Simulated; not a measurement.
# TiCl2, rutile type: two electronic states of one cell

Aim: solve TiCl2, rutile type (a known structure type filled with other elements, at an estimated volume) from each of its saved states, at one geometry and mesh, and see which is lowest and how they differ.

All numbers below are computed with an electronic-structure code (DFT, PBE, plane waves, PAW).

## Step 1: The cell

The structure is tetragonal, space group P4_2/mnm (No. 136). The conventional cell has a = 5.889 Å, b = 5.889 Å, c = 3.871 Å, α = 90.00°, β = 90.00°, γ = 90.00°. Around Ti (site symmetry mmm) lie 6 Cl at 2.53 Å. Cl (site symmetry m2m) is surrounded by 3 Ti at 2.53 Å.

Structure file:

```
Ti Cl
1.0
     5.88895    0.00000    0.00000
     0.00000    5.88895    0.00000
     0.00000    0.00000    3.87111
Ti Cl
2 4
Direct
  0.00000 0.00000 0.00000
  0.50000 0.50000 0.50000
  0.30400 0.30400 0.00000
  0.69600 0.69600 0.00000
  0.80400 0.19600 0.50000
  0.19600 0.80400 0.50000
```

The states: A, no atom with a moment over 0.3 μB (no spin polarisation); B, Ti1 down, Ti2 down (collinear spin). Each run reads its own saved solution as saved_state.

## Step 2: State A: the run

File input.yaml:

```yaml
crystal:
  lattice:
    - [5.88894937, 0.0, 0.0]
    - [0.0, 5.88894937, 0.0]
    - [0.0, 0.0, 3.87111074]
  atoms:
    - { symbol: Ti, position: [0.0, 0.0, 0.0] }
    - { symbol: Ti, position: [0.5, 0.5, 0.5] }
    - { symbol: Cl, position: [0.304, 0.304, 0.0] }
    - { symbol: Cl, position: [0.696, 0.696, 0.0] }
    - { symbol: Cl, position: [0.804, 0.196, 0.5] }
    - { symbol: Cl, position: [0.196, 0.804, 0.5] }
kpoints:
  mp_grid: { grid: [4, 4, 6], shift: [0, 0, 0] }
magnetization:
  spin_polarized: false
scf:
  occupations: { method: fermi_dirac }
  lower_state_search: "off"
  max_iter: 200
hamiltonian:
  pseudopotentials: { kind: paw }
  xc: pbe
basis:
  ecutwfc: 420
  fft_grid_basis: typed
output:
  forces: true
  stress: true
  eigenvalues: true
  bader: true
  populations: true
  elf: true
  write_potential: true
  volumetric_format: npy
  dos:
    e_range: [-12, 8]
    de: 0.05
    projected: { site_lists: { Cl: [Cl], Ti: [Ti] } }
checkpoint:
  read: saved_state
```

What it wrote:

```text
Warning: checkpoint.read: basis.xc_grid differs: saved 1, current 2 (points along each axis for each point of the dense box; where the key is left out runs that use forces, runs that use the stress, dielectric runs by a finite field, finite-displacement phonons, runs of phonons.displacement_patterns under a GGA or a meta-GGA, phonons by method: dfpt, dielectric runs by the response, runs on support functions, runs on PAW files under a meta-GGA or a hybrid on one, runs at kind: all_electron or under a hybrid on a GGA, runs under a text's formulas of a gradient, and runs on PAW files that evaluate rPW86 or Becke's exchange or LYP's correlation can take a finer level, which can go by the root key accuracy; a number is taken as typed: the saved number, typed, holds this deck to the state's level, where the deck is accepted there); the SCF iterates at this deck's level from the saved density; a trajectory continued from that state goes on on another energy surface; basis.xc_grid: 1, typed and accepted, keeps it on the saved one
Warning: RAYON_NUM_THREADS=1 ignored (pool sized by the plan → 1); use --threads N
Engine: dft, x86_64-unknown-linux-gnu
Pseudopotentials: kind: paw
Pseudopotential: Ti, paw, valence charge 12, recommended cutoff 420 eV (normal), Ti.paw
Pseudopotential: Cl, paw, valence charge 7, recommended cutoff 420 eV (normal), Cl.paw
Functional definition: PBE
  parameter kappa = 0.804
  parameter beta = 0.06672455060314922
  exchange = pbe_x(kappa = kappa, mu = beta*pi^2/3)
  correlation = pbe_c(beta = beta)
Crystal: 6 atoms, lattice volume = 134.249 Å³
Basis set: ecut = 420 eV, 2617 PW (Γ), exchange–correlation on 80×80×54 points (8 copies of the dense FFT grid, shifted against one another)
Bands: 32, of which v1, the nominal top of the filled ones, is band 26 counted from 1 (25 counted from 0)
Symmetry: 16 space group operations
Space group: P42/mnm (ITA 136), of the structure as read, at distance tolerance 5.1e-5 Å
k-points: 24 of 96
Non-local potential: Ti, projectors of the file, l = 0: 3, l = 1: 2, l = 2: 3, l = 3: 1
Non-local potential: Cl, projectors of the file, l = 0: 2, l = 1: 2, l = 2: 2
PAW form: soft (Blöchl's): semilocal exchange-correlation on the pseudo side does not see the compensation charge
PAW one-centre angular grid: Ti, 590 points (default); XC on 64 Gauss nodes
PAW one-centre angular grid: Cl, 110 points (default); XC on 64 Gauss nodes
Initial density: read from a saved state, or passed on in memory by an earlier SCF of this step, an earlier step, the calling program or the single point that the run made first
Initial wavefunctions: pseudopotential atomic-orbital guess
Functional: x = pbe(κ = 0.804, μ = 0.2195149727645171), c = pbe(β = 0.06672455060314922)
iter 1 solved again at ethr=1.08e-6 eV; its pass at ethr=3.10e-3 eV (dr2=5.59e-4 eV) is discarded
SCF iter   1: F=—  HF=-9324.593674 eV  |F-HF|=—  |Δ(HF+E_count)|=         —  Δρ=8.02e-4  dr2=5.19e-4  ethr=1.08e-6  ⟨swp⟩=2.8  Hψ=5057  notcnv=0
preconditioner: auto → LDOS  [metal: Δε(μ)=0.021 eV  Ē_g=8.443 eV  σ=0.100 eV  W_gap=0.05  n_scr=30 (ndim 8)  ℏωp=19.2 eV  f_vac=0.048  D(μ)=11.80/eV (n_scr^D=144)  β→1.0]
SCF iter   2: F=—  HF=-9324.596124 eV  |F-HF|=—  |Δ(HF+E_count)|=   2.45e-3  Δρ=4.35e-4  dr2=1.83e-4  ethr=9.97e-7  ⟨swp⟩=2.0  Hψ=1199  notcnv=0
SCF iter   3: F=—  HF=-9324.596083 eV  |F-HF|=—  |Δ(HF+E_count)|=   4.16e-5  Δρ=2.30e-4  dr2=5.94e-5  ethr=3.51e-7  ⟨swp⟩=2.1  Hψ=1137  notcnv=0
SCF iter   4: F=—  HF=-9324.596166 eV  |F-HF|=—  |Δ(HF+E_count)|=   8.36e-5  Δρ=1.01e-4  dr2=2.26e-5  ethr=1.14e-7  ⟨swp⟩=1.5  Hψ=801  notcnv=0
SCF iter   5: F=—  HF=-9324.596163 eV  |F-HF|=—  |Δ(HF+E_count)|=   3.33e-6  Δρ=5.17e-5  dr2=4.61e-6  ethr=4.34e-8  ⟨swp⟩=2.2  Hψ=1062  notcnv=0
SCF iter   6: F=—  HF=-9324.596163 eV  |F-HF|=—  |Δ(HF+E_count)|=   3.97e-8  Δρ=1.71e-5  dr2=3.24e-7  ethr=8.86e-9  ⟨swp⟩=2.2  Hψ=1119  notcnv=0
SCF iter   7: F=-9324.596163 eV  HF=-9324.596163 eV  |F-HF|=4.34e-8  |Δ(HF+E_count)|=   1.18e-7  Δρ=4.76e-6  dr2=1.63e-8  ethr=1.92e-10  ⟨swp⟩=8.9  Hψ=5377  notcnv=0
SCF 1 converged in 7 iterations: F = -9324.596163 eV  dr2 = 1.63e-8
SCF converged after 7 iterations
Free energy (F): -9324.596163 eV
Harris-Foulkes:  -9324.596163 eV  (|F-HF|=4.34e-8)
Internal energy: -9324.221672 eV  (E = F + TS)
E sigma→0 (E₀):  -9324.408917 eV
Entropy (-TS):   -0.374491 eV (-62.415 meV/atom)
Fermi energy:    7.706755 eV
--- Per-component energies (eV) ---
  E_band       = -518.915764
  E_kinetic    = 1187.036019
  E_local      = -3411.053122  (includes V_loc(G=0)·N_el)
  E_nonlocal   = 136.778702
  E_hartree    = 1314.606767
  E_xc         = -620.512388
  E_vxc        = -728.257902  (∫ρ·V_xc dr)
  E_paw        = -4735.032304  (= ΣΔE_a)
  E_vpaw       = -332.636979  (= ΣTr[D̂ρ^β])
  E_aug_tail   = 0.000588  (compensation charges beyond the density's cutoff)
  E_ewald      = -3196.045933
  E_smearing   = -0.374491  (= −TS)
  E_closure    = 0.000000  (closes the sum)
  Σ components = -9324.596163   (vs F -9324.596163, Δ=0.00e0)
--- Forces (eV/Å), atoms counted from 1 ---
  atom   1  Ti     0.00000000    -0.00000000     0.00000000
  atom   2  Ti     0.00000000     0.00000000     0.00000000
  atom   3  Cl    -0.21620467    -0.21620467     0.00000000
  atom   4  Cl     0.21620467     0.21620467     0.00000000
  atom   5  Cl    -0.21620467     0.21620467     0.00000000
  atom   6  Cl     0.21620467    -0.21620467     0.00000000
  max |Σ_I F_I| component: 5.55e-17 eV/Å
--- Stress (GPa, compression-positive) ---
       -1.141514       0.000000       0.000000
        0.000000      -1.141514       0.000000
        0.000000       0.000000      -6.165957
  P = ⅓ Tr σ = -2.8163 GPa (-28.163 kbar)
--- Band table (eV; the first three rows and the last of 24) ---
  k-point 0: bands = ["-50.1568", "-50.1563", "-26.4976", "-26.4976", "-26.4407", "-26.4388", "-26.4388", "-26.4387", "-10.2490", "-9.4768", "-9.4231", "-9.4231", "-0.3000", "1.0344", "1.1410", "1.7348", "1.7348", "1.8806", "1.8806", "1.9282", "3.0874", "3.4669", "3.4669", "3.7599", "7.1326", "7.3280", "7.6502", "7.6502", "7.7007", "8.4286", "8.7987", "9.6383"]
  k-point 1: bands = ["-50.1564", "-50.1561", "-26.4970", "-26.4970", "-26.4483", "-26.4465", "-26.4373", "-26.4373", "-10.1505", "-9.4705", "-9.4248", "-9.4248", "-0.1368", "1.0736", "1.3070", "1.5342", "1.5342", "1.6055", "2.0923", "2.0923", "2.5387", "3.2557", "3.2557", "3.6079", "7.3858", "7.5658", "7.6501", "7.7386", "7.7386", "8.6141", "8.6744", "9.3942"]
  k-point 2: bands = ["-50.1558", "-50.1556", "-26.4959", "-26.4959", "-26.4633", "-26.4623", "-26.4343", "-26.4343", "-9.9069", "-9.5005", "-9.4282", "-9.4282", "0.2757", "1.0809", "1.1364", "1.4540", "1.4540", "1.5879", "1.7762", "2.1847", "2.1847", "2.8425", "2.8425", "3.1380", "7.6726", "7.7599", "7.9689", "7.9931", "7.9931", "8.3410", "8.8905", "9.1197"]
  k-point 23: bands = ["-50.1554", "-50.1554", "-26.4954", "-26.4954", "-26.4705", "-26.4705", "-26.4329", "-26.4329", "-9.6048", "-9.6048", "-9.4677", "-9.4677", "0.1684", "0.1684", "0.8375", "0.8375", "1.8029", "1.8029", "2.1129", "2.1129", "2.9989", "2.9989", "3.2309", "3.2309", "7.7376", "7.7376", "7.8682", "7.8682", "8.1125", "8.1125", "9.0978", "9.0978"]
--- Löwdin populations: 6 sites ---
  site symbol       q [e]
     0     Ti     11.2369
     1     Ti     11.2369
     2     Cl      7.3147
     3     Cl      7.3147
     4     Cl      7.3147
     5     Cl      7.3147
  spilling = 0.005143 (of n_electrons = 52.000000)
--- Bader charges: 6 sites ---
  site symbol  charge [e]  shift [e]
     0     Ti      1.5134     0.0003
     1     Ti      1.5134     0.0003
     2     Cl     -0.7567     0.0002
     3     Cl     -0.7567     0.0002
     4     Cl     -0.7567     0.0002
     5     Cl     -0.7567     0.0002
  estimated error of the sums over rays = 1.6e-4 e
```

Wall time 49 s (1 thread of an x86-64 CPU, shared host); peak memory 0.47 GiB.

## Step 3: State A: levels and charges

States per cell by energy window, from dos.tsv and pdos.tsv (tetrahedra; eV from the Fermi level):

```csv
from,to,total,Cl p,Ti d
-8.0,-7.0,3.03,2.50,0.16
-7.0,-6.0,5.91,5.18,0.52
-6.0,-5.0,9.04,8.12,0.78
-5.0,-4.0,6.01,5.75,0.22
-4.0,-3.0,0.00,0.00,0.00
-3.0,-2.0,0.00,0.00,0.00
-2.0,-1.0,0.00,0.00,0.00
-1.0,0.0,3.52,0.08,3.28
```

The bands computed are complete only to about 1.0 eV above the Fermi level.

Gathered by element (positive charge: electrons given up): Löwdin charges also hold the electrons that the projection spills.

| element | atoms | Bader charge (e) | Bader volume (Å³) | Löwdin charge (e) |
| --- | --- | --- | --- | --- |
| Ti | 2 | +1.51 | 12.1 | +0.76 |
| Cl | 4 | -0.76 | 27.5 | -0.31 |

The Löwdin projection spills 0.5 % of the electrons and depends on the orbitals chosen; where it disagrees with Bader's partition, neither is an observable.

(Part 1 of 2 ends here.)
